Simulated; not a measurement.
A run on an ordered 6-atom cell of AlGa2P3 on the zincblende lattice (Imm2) left the output below. Cell and atoms come from a relaxation with r2SCAN.

The cell:
```
CELL_PARAMETERS angstrom
-1.93112 5.79292 2.73005
1.93112 -5.79292 2.73005
1.93112 5.79292 -2.73005
ATOMIC_POSITIONS crystal
Al 0.99956 0.99956 0.00000
P 0.74964 0.24964 0.50000
Ga 0.66705 0.00014 0.66691
P 0.41703 0.25026 0.16677
Ga 0.33323 0.00014 0.33309
P 0.08349 0.25026 0.83323
```

Output, abridged:
```
scf.n_extra_bands = 5 over 22 filled bands (N_el = 44.0): the run solves 27 bands
Pseudopotential: Al, paw, valence charge 3, recommended cutoff 420 eV (normal)
Pseudopotential: P, paw, valence charge 5, recommended cutoff 420 eV (normal)
Pseudopotential: Ga, paw, valence charge 13, recommended cutoff 420 eV (normal)
Functional definition: PBE
Crystal: 6 atoms, lattice volume = 122.163 Å³
Basis set: ecut = 420 eV, 2405 PW (Γ), FFT grids on a1+a2, a2+a3, a3
Bands: 27, of which v1, the nominal top of the filled ones, is band 22 counted from 1 (21 counted from 0)
Symmetry: 4 space group operations
Space group: Imm2 (ITA 44)
k-points: 95 of 512 (time reversal used)
preconditioner: auto → Resta (q_TF=auto, 2.301 Å⁻¹)  ε∞=4.1  [insulator: Δε(μ)=1.619 eV  σ=0.020 eV  ℏωp=22.3 eV]
SCF converged after 7 iterations
Free energy (F): -10373.526834 eV
Fermi energy:    7.168381 eV
--- Per-component energies (eV) ---
  E_band       = -124.208168
  E_kinetic    = 466.156360
  E_local      = -4905.097472
  E_nonlocal   = 962.497857
  E_hartree    = 2264.950444
  E_xc         = -362.928283
  E_vxc        = -327.895902
  E_paw        = -6153.908146
  E_vpaw       = -849.769172
  E_ewald      = -2645.197376
--- Forces (eV/Å), atoms counted from 1 ---
  atom   1  Al      0.00000      0.00000      0.00817
  atom   2  P       0.00000      0.00000      0.06875
  atom   3  Ga      0.00000    -0.00360    -0.00366
  atom   4  P       0.00000    -0.05665    -0.03479
  atom   5  Ga      0.00000      0.00360    -0.00366
  atom   6  P       0.00000      0.05665    -0.03479
--- Stress (GPa, compression-positive) ---
        2.103163       0.000000       0.000000
        0.000000       2.099435       0.000000
        0.000000       0.000000       2.094483
  P = ⅓ Tr σ = 2.0990 GPa (20.990 kbar)
--- Band table (eV; the first three rows and the last of 95) ---
  k-point 0: bands = […, 2.5389, 4.5520, 4.5950, 6.3396, 6.3503, 6.3504, 8.4927, 9.0089, 9.1213, 10.4586, …]
  k-point 1: bands = […, 2.6976, 3.8815, 4.2103, 5.3232, 5.9728, 6.2012, 9.2739, 9.7846, 10.0988, 10.2822, …]
  k-point 2: bands = […, 3.1069, 3.1568, 3.7065, 3.7717, 5.1106, 5.8037, 9.6559, 9.9104, 10.2861, 10.3945, …]
  k-point 94: bands = […, 3.8755, 3.8763, 4.3739, 4.4906, 5.8389, 5.9794, 7.9833, 8.3209, 9.7127, 10.2160, …]
```

Question: What input produced it? Give the YAML, leaving the band path aside.

Answer:
```yaml
crystal:
  # lattice and atoms as above
kpoints:
  mp_grid: { grid: [8, 8, 8] }
hamiltonian:
  xc: pbe
scf:
  occupations: { method: fermi_dirac, width: 0.02 }
  n_extra_bands: 5
output:
  forces: true
  stress: true
  eigenvalues: true
```
A single point prints forces and stress when the output block asks for them. Keys that aren't typed take their defaults; thresholds and the kind of smearing can't be read off these lines.

Command: `dft run input.yaml --threads 2 --pin off --max-ram 20275MiB --backend cpu --events-out ev --progress --plain --runs-dir out`. Wall time 17 s on 2 threads of AMD EPYC 7R13 Processor (Zen 3), on a shared host, load about 1.0 per core; peak host memory 0.74 GiB.

Simulation only: spin-unpolarised, and no claim that this is the phase found in nature.
